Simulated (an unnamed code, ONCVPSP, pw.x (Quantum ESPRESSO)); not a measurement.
V: does the ONCV potential hold in the solid?

vanadium (V), optimised norm-conserving Vanderbilt (ONCV), made with ONCVPSP 4.0.1.1 (patched build) (PBEsol, scalar-relativistic). Core [Ne], reference 3s2 3p6 3d3 4s1 (charge +1). Waves: 3s+4s: rc 1.85 bohr, ncon 4, nbas 8, qcut 5.6 1/bohr, 3 projectors, debl 0.8 Ha; 3p: rc 1.10 bohr, ncon 3, nbas 6, qcut 6.3 1/bohr, 1 projector; 3d: rc 2.25 bohr, ncon 5, nbas 9, qcut 8.5 1/bohr, 1 projector. Local part: polynomial inside 1.10 bohr (lpopt 5, dvloc0 -1 Ha). Core correction: Teter function, fcfact 4.5, rcfact 1.35.

Crystal test: bcc V in pw.x 7.5, no spin, 16³ k-points, Fermi–Dirac smearing 0.01 Ry, cutoffs 105/420 Ry. The reference is all-electron LAPW (unnamed code) with the same functional, mesh and smearing; V0 and B0 come from Birch–Murnaghan fits to the pressures at five volumes. Errors are pseudo minus all-electron; Δ is the rms difference of the E(V) curves that follow from these fits, minima aligned, over ±6 % about the mean V0. Mesh and smearing are coarse, so the numbers serve the comparison and aren't converged zero-temperature values; the lattice is a test structure that the element need not adopt.

| V (Å³/atom) | P all-electron (GPa) | P pseudo (GPa) |
| --- | --- | --- |
| 12.276 | 12.20 | 14.57 |
| 12.599 | 6.29 | 8.45 |
| 12.922 | 1.03 | 3.01 |
| 13.245 | -3.64 | -1.87 |
| 13.568 | -7.79 | -6.18 |

All-electron: a0 = 2.962 Å (V0 = 12.99 Å³/atom), B0 = 194.1 GPa.

Pseudopotential: mean pressure error (GPa): +1.98; a0 (Å): 2.971; a0 error (%): +0.32; B0 error (%): +0.3; Δ (meV/atom): 5.4.

Task: At the middle volume, how do free energy and pressure move when the wave cutoff is lowered (ecutrho kept at four times it)?

Result:

```csv
cutoff (Ry),shift of F (meV/atom),shift of P (GPa)
47,+203.6,-16.47
63,+51.2,-1.25
84,+5.3,-0.68
```

Input at the middle volume:

```
&control
  calculation='scf', prefix='x', pseudo_dir='./', outdir='./tmp', tstress=.true., disk_io='none'
/
&system
  ibrav=0, nat=1, ntyp=1, ecutwfc=105, ecutrho=420, nbnd=14,
  occupations='smearing', smearing='fd', degauss=0.01
/
&electrons
  conv_thr=1e-09, mixing_beta=0.4, electron_maxstep=70
/
ATOMIC_SPECIES
V 1.0 V.UPF
CELL_PARAMETERS angstrom
  -1.47827959 1.47827959 1.47827959
  1.47827959 -1.47827959 1.47827959
  1.47827959 1.47827959 -1.47827959
ATOMIC_POSITIONS crystal
V 0.0000 0.0000 0.0000
K_POINTS automatic
16 16 16 0 0 0
```

```bash
pw.x < V.scf.in > V.scf.out
```

Lines of the output:

```
Message from routine setup:
     using ibrav=0 with symmetry is DISCOURAGED, use correct ibrav instead
     lattice parameter (alat)  =       4.8386  a.u.
     unit-cell volume          =      87.2020 (a.u.)^3
     number of electrons       =        13.00
     number of Kohn-Sham states=           14
     kinetic-energy cutoff     =     105.0000  Ry
     charge density cutoff     =     420.0000  Ry
     scf convergence threshold =      1.0E-09
     Exchange-correlation= PBESOL
     number of k points=   145  Fermi-Dirac smearing, width (Ry)=  0.0100
     iteration #  1     ecut=   105.00 Ry     beta= 0.40
     total energy              =    -146.70640616 Ry
     estimated scf accuracy    <       1.75129767 Ry
     iteration #  2     ecut=   105.00 Ry     beta= 0.40
     total energy              =    -146.92511065 Ry
     estimated scf accuracy    <       0.04138286 Ry
     iteration #  3     ecut=   105.00 Ry     beta= 0.40
     total energy              =    -146.93713938 Ry
     estimated scf accuracy    <       0.00163166 Ry
     iteration #  4     ecut=   105.00 Ry     beta= 0.40
     total energy              =    -146.93645604 Ry
     estimated scf accuracy    <       0.00497205 Ry
     iteration #  5     ecut=   105.00 Ry     beta= 0.40
     total energy              =    -146.93758163 Ry
     estimated scf accuracy    <       0.00001873 Ry
     iteration #  6     ecut=   105.00 Ry     beta= 0.40
     total energy              =    -146.93758667 Ry
     estimated scf accuracy    <       0.00000917 Ry
     iteration #  7     ecut=   105.00 Ry     beta= 0.40
     total energy              =    -146.93758773 Ry
     estimated scf accuracy    <       0.00000035 Ry
     iteration #  8     ecut=   105.00 Ry     beta= 0.40
     total energy              =    -146.93758776 Ry
     estimated scf accuracy    <       0.00000004 Ry
     iteration #  9     ecut=   105.00 Ry     beta= 0.40
     total energy              =    -146.93758776 Ry
     estimated scf accuracy    <          5.4E-09 Ry
     iteration # 10     ecut=   105.00 Ry     beta= 0.40
     the Fermi energy is    17.4783 ev
!    total energy              =    -146.93758776 Ry
     estimated scf accuracy    <          2.8E-10 Ry
     smearing contrib. (-TS)   =      -0.00714136 Ry
     The total energy is F=E-TS. E is the sum of the following terms:
     one-electron contribution =     -42.03897922 Ry
     hartree contribution      =      27.73638261 Ry
     xc contribution           =     -22.54715129 Ry
     ewald contribution        =    -110.08069851 Ry
     convergence has been achieved in  10 iterations
          total   stress  (Ry/bohr**3)                   (kbar)     P=       30.11
     Message from routine punch:
     Nothing written, as per user request (disk_io='none')
```

The run at the middle volume (145 k-points, 10 iterations) took about 25 s on one core of a shared host (Neoverse-V2, 96 threads, 742 GiB, load 26).
